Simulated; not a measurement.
Relaxed sheet of Sc2CCl2 (a trial structure of the M2XT2 hcp type), cell area A = 9.748 Å²:

```yaml
crystal:
  lattice:
    - [3.35506, 0.00000, 0.00000]
    - [-1.67753, 2.90557, 0.00000]
    - [0.00000, 0.00000, 36.14689]
  periodic: [true, true, false]
  atoms:
    - { symbol: Sc, position: [0.33333, 0.66667, 0.50521] }
    - { symbol: Sc, position: [0.66667, 0.33333, 0.43540] }
    - { symbol: C, position: [0.00000, 0.00000, 0.47030] }
    - { symbol: Cl, position: [0.00000, 0.00000, 0.55399] }
    - { symbol: Cl, position: [0.00000, 0.00000, 0.38661] }
```

These are results of DFT PBE+D3(BJ), scalar-relativistic, plane waves, PAW, not measurements. Cutoff 420 eV; k points 9×9×1 on the computed 5-atom cell (Γ-centred); Gaussian smearing, width 0.02 eV; no spin polarisation. No periodic images along c.

Under biaxial strain, atoms relaxed, stress positive in compression; ΔE is the free energy at this smearing, of which the stress is the derivative:

```
strain (%)  σxx (N/m)  σyy (N/m)  ΔE (meV/cell) thickness (Å)
        -2      4.505      4.505          52.61          6.089
        +2     -3.797     -3.797          48.16          6.014
```

**Question.** Which in-plane elastic constants follow from the stresses?

**Answer.** With εxx = εyy = ε the tension along x is (C11 + C12)ε. The central difference gives C11 + C12 = (4.505 − (-3.797))/0.04 = 207.5 N/m and C22 + C12 = 207.5 N/m. The layer modulus for a change of area, (C11 + C22 + 2C12)/4, is 103.8 N/m.

**Question.** Do the energies agree?

**Answer.** The second difference [ΔE(−ε) + ΔE(+ε)]/(A·ε²) = (52.61 + 48.16) meV/(9.748 Å² × 0.0004) × 16.02 N/m per eV/Å² = 414.0 N/m should equal C11 + C22 + 2C12 = 415.1 N/m; they differ by 0.3 %, so the two routes agree. The stress in compression and in tension differ in size because of the third-order constants.

**Question.** The unstrained thickness between the outer atoms is 6.050 Å. How does it respond?

**Answer.** d ln t/dε = (6.014 − 6.089)/(6.050 × 0.04) = -0.31: the sheet thins as it is stretched, as its bonds turn towards the plane.

Wall-clock times with 5 atoms in the input, where recorded: PBE+D3(BJ) cell relaxation, 26 s; PBE+D3(BJ) relaxation (5 runs), 39 s to 1.9 min each. They ran on one thread (processor not recorded). This isn't a like-for-like benchmark. The program was a development build.
